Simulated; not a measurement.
# Bi2Pd (Urvantsevite) with and without relativity

```
Bi Pd
1.0
    -1.70775    1.70775    6.55987
     1.70775   -1.70775    6.55987
     1.70775    1.70775   -6.55987
Bi Pd
2 1
Direct
  0.36456 0.36456 0.00000
  0.63544 0.63544 0.00000
  0.00000 0.00000 0.00000
```

The cell comes from a relaxation on PAW files under the same functional, begun from a database entry that needn't be the ground state.

All-electron LAPW under PBE, with a Γ-centred 15×15×15 k mesh, Fermi–Dirac smearing of 0.05 eV, no spin polarisation. The basis error target is 0.5 meV/atom. The same cell is solved at each level of relativity (Schrödinger's equation, the scalar-relativistic one, Dirac's), and each level may then relax the cell.

```json
{"level": "scalar-relativistic", "P at the cell (GPa)": "0.00", "gap (eV)": "0.00", "relaxed V (Å³/atom)": "25.51"}
{"level": "non-relativistic", "P at the cell (GPa)": "2.87", "gap (eV)": "0.00", "relaxed V (Å³/atom)": "26.64"}
{"level": "with spin–orbit coupling", "P at the cell (GPa)": "?", "gap (eV)": "0.00", "relaxed V (Å³/atom)": "–"}
```

(1) Give the missing entry: row "with spin–orbit coupling", column "P at the cell (GPa)".

(2) Does scalar relativity shrink or swell this crystal?

(3) How do the Löwdin populations move when relativity is switched off?

Answers

(1) 0.91.

(2) It shrinks it by 4.2 % in volume against the non-relativistic cell.

(3) Bi 6s 1.94 → 1.84, Bi 6p 3.28 → 3.32, Pd 4d 9.37 → 9.44 electrons an atom. The projections hold only the shells that the free atoms fill, so charge of other character is partly counted to these shells and partly left out.

Timing: 5 timed runs behind this (inputs of 3 atoms) took 95 s to 17 min of wall time each (median 2.1 min), on 2 threads of Intel Xeon 6975P-C (Granite Rapids). Launch command: `dft run input.yaml --threads 2 --pin off --max-ram 6144MiB --backend cpu --events-out ev --progress --plain --runs-dir out`. The hosts were shared, so the times are rough. The program was a development build.
